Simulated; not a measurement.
# PaAs (rocksalt structure)

The computed numbers are results of r²SCAN, scalar-relativistic (collinear spin) in a plane-wave PAW code at 500 eV, Γ-centred 10×10×10 mesh, 0.05 eV Gaussian smearing; PAW files: the program's generated set soft_2.

```
Pa As
1.0
     0.00000    2.89126    2.89126
     2.89126    0.00000    2.89126
     2.89126    2.89126    0.00000
Pa As
1 1
Direct
  0.50000 0.50000 0.50000
  0.00000 0.00000 0.00000
```

The cell was built from a prototype; rock salt is the usual structure of such lanthanide and actinide compounds.

Magnetic state: non-magnetic, site spin moments none.

The cell has space group Fm-3m (read at 0.01 Å). In it the stress is -0.06, -0.06, -0.06, 0.00, 0.00, 0.00 GPa and the largest force component 0.000 eV/Å. Each change below starts from this cell, without further relaxation. Stress is in GPa, positive in compression, in the order xx, yy, zz, yz, xz, xy; energies are counted from the cell above and are free energies with the smearing's entropy, which match forces and stress in a metal.

Problem. What happens when atom 1 (Pa) is moved by 0.20 Å along z?

Solution. The energy changes by 190.2 meV per cell, and the force on it along the shift is -1.959 eV/Å (−F/u = 9.80 eV/Å²). Stress: -0.15, -0.15, 5.25, 0.00, 0.00, 0.00.
| atom | Fx (eV/Å) | Fy | Fz |
| --- | --- | --- | --- |
| Pa1 | 0.000 | 0.000 | -1.959 |
| As2 | 0.000 | 0.000 | 1.959 |
In a harmonic crystal the energy would rise by −½F·u = ½ × 9.80 × 0.20² eV = 195.9 meV, which matches.

Problem. What stress follows from an engineering strain of 3 % in xz, atoms carried along?

Solution. -0.06, -0.07, -0.06, 0.00, -1.03, 0.00 GPa; the energy changes by 4.7 meV per cell.
The change of the stress over the strain gives a clamped-atom stiffness of about 34 GPa for this component.
In a harmonic crystal the energy would rise by V(½Cε² − σ₀ε), with σ₀ the stress of the unstrained cell, = 4.7 meV, which matches.

For elements this heavy, spin–orbit coupling would shift levels and gaps; it isn't included here. The run wasn't fully tested for a lower electronic state.

Timing: 3 timed runs behind this (inputs of 2 atoms) took 67 s to 2.3 min of wall time each, on 2 threads (processor not recorded). The program was a development build.
